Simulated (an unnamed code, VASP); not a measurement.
SiGe: VASP beside the unnamed code

INCAR

```
PREC     = Accurate       # precision mode
ENCUT    = 520            # plane-wave cutoff, eV
EDIFF    = 1E-6           # SCF threshold, eV
ISMEAR   = 0              # smearing method
SIGMA    = 0.01           # smearing width, eV
LREAL    = False          # projectors in reciprocal space
LASPH    = True           # aspherical terms in the spheres
NELM     = 100            # most SCF steps
ALGO     = Normal         # electronic algorithm
ISIF     = 2              # what is computed and relaxed
LWAVE    = False          # write WAVECAR
LCHARG   = True           # write CHGCAR
LELF     = True           # ELF
LVHAR    = True         
NBANDS   = 26             # bands
```

File KPOINTS:

```
Automatic mesh
0
Gamma
  12 12 4
```

The input POSCAR:

```
SiGe
1.0
    3.9064373056      0.0000000000      0.0000000000
   -1.9532186528      3.3830739449      0.0000000000
    0.0000000000      0.0000000000      6.4478110317
Ge Si
2 2
Direct
    0.3333333333      0.6666666667      0.0003974037
    0.6666666667      0.3333333333      0.5003974037
    0.3333333333      0.6666666667      0.3746025963
    0.6666666667      0.3333333333      0.8746025963
```

Input for the unnamed code:

```yaml
crystal:
  lattice:
    - [3.9064373056, 0.0, 0.0]
    - [-1.9532186528, 3.3830739449, 0.0]
    - [0.0, 0.0, 6.4478110317]
  atoms:
    - { symbol: Ge, position: [0.3333333333, 0.6666666667, 0.0003974037] }
    - { symbol: Ge, position: [0.6666666667, 0.3333333333, 0.5003974037] }
    - { symbol: Si, position: [0.3333333333, 0.6666666667, 0.3746025963] }
    - { symbol: Si, position: [0.6666666667, 0.3333333333, 0.8746025963] }
kpoints:
  mp_grid: { grid: [12, 12, 4] }
  band_path:
    path:
      - [0.0, 0.0, 0.0]
      - [0.5, 0.0, 0.0]
      - [0.3333333333, 0.3333333333, 0.0]
      - [0.0, 0.0, 0.5]
      - [0.5, 0.0, 0.5]
      - [0.3333333333, 0.3333333333, 0.5]
    npoints: 1
hamiltonian:
  xc: lda
scf:
  occupations: { method: fixed }
  n_extra_bands: 5
output:
  forces: true
  stress: true
  eigenvalues: true
```

Alike in both runs: task single point; functional LDA; k mesh 12 × 12 × 4; no spin polarisation.

|  | VASP | unnamed code |
| --- | --- | --- |
| version | VASP 6.6.1 | unnamed code |
| potentials or method | VASP PAW LDA potentials, release 64 (Ge_d, Si) | plane waves, PAW |
| plane-wave cutoff (eV) | 520 | 420 |
| occupations | gaussian, width 0.01 eV | fixed |
| valence electrons in the cell | 36 | 36 |

The unnamed code gave:

```
gap on the k mesh at the Fermi level (eV)       : 0.34
pressure (GPa)                                  : -2.1
largest component of the traceless stress (GPa) : 0.08
rms of the force components (eV/Å)              : 0.003
```

Estimate VASP's values.

gap on the k mesh at the Fermi level (eV): 0.35; pressure (GPa): -2.1; largest component of the traceless stress (GPa): 0.07; rms of the force components (eV/Å): 0.003.

Atom by atom the forces differ by 0.000 eV/Å (rms over components).
